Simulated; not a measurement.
A crystal relaxed with r2SCAN has space group Pmm2 (No. 25) and a = 3.392 Å, b = 7.130 Å, c = 5.384 Å.

```
atom  site       x       y       z
  Xx    2h  0.5000  0.2405  0.4828
  Xx    1a  0.0000  0.0000  0.9685
   O    1c  0.5000  0.0000  0.2580
   O    2g  0.0000  0.2830  0.1631
   O    2g  0.0000  0.2362  0.6788
   O    1c  0.5000  0.0000  0.7730
  Si    1b  0.0000  0.5000  0.0311
   O    1d  0.5000  0.5000  0.4039
   O    1d  0.5000  0.5000  0.9161
```

r2SCAN gives a direct gap of 3.61 eV at Γ. HSE06 gives a direct gap of 4.59 eV at Γ. The PBE gap is direct at Γ: 2.97 eV. Meshes: r2SCAN 8×4×6, HSE06 4×2×4, PBE 8×4×6. r2SCAN's ε∞ is 4.6 along x and y, 4.1 along z.

Q: Which element is Xx?
A. Hf
B. Zr
C. Sn
D. Ti

A: A. Xx is Hf: Hf3SiO8 on the sites of tetragonal HfO2 (relaxed group Pmm2) (it has left that coordination). Hf has 7 O at 1.90–2.44 Å; Hf has 8 O at 2.00–2.30 Å; O has 4 Hf at 2.10–2.30 Å; O has 1 Si at 1.70 Å and 3 Hf at 2.27–2.44 Å; O has 3 Hf at 2.00–2.30 Å; O has 4 Hf at 2.00–2.32 Å; Si has 4 O at 1.70–1.81 Å; O has 2 Hf at 1.90 Å (further sites aren't listed).

The cell comes from a prototype generator: it can be a known phase or a hypothetical one. Spin polarisation is off.

Spin-orbit coupling is left out, which matters wherever the heavy atoms make up the band edges.

The meshes of the hybrids are coarse, so their gaps aren't converged to the digits shown.

For a response run the program warns that the ground state's bands aren't all converged, so ε∞ carries an extra error.

Timing: 7 timed runs behind this (inputs of 12 atoms) took 7.2 to 99 s of wall time each (median 43 s), on one NVIDIA H100 GPU, with 2 threads of AMD EPYC 7R13 (Zen 3). Of these: r2SCAN single point, 7.2 s; PBE band structure, 7.9 s; r2SCAN relaxation, 36 s; PBE relaxation, 43 s; HSE06 single point, 47 s. The times give a sense of scale, and aren't a controlled comparison. The hosts were shared, so the times are rough. The program was a development build.
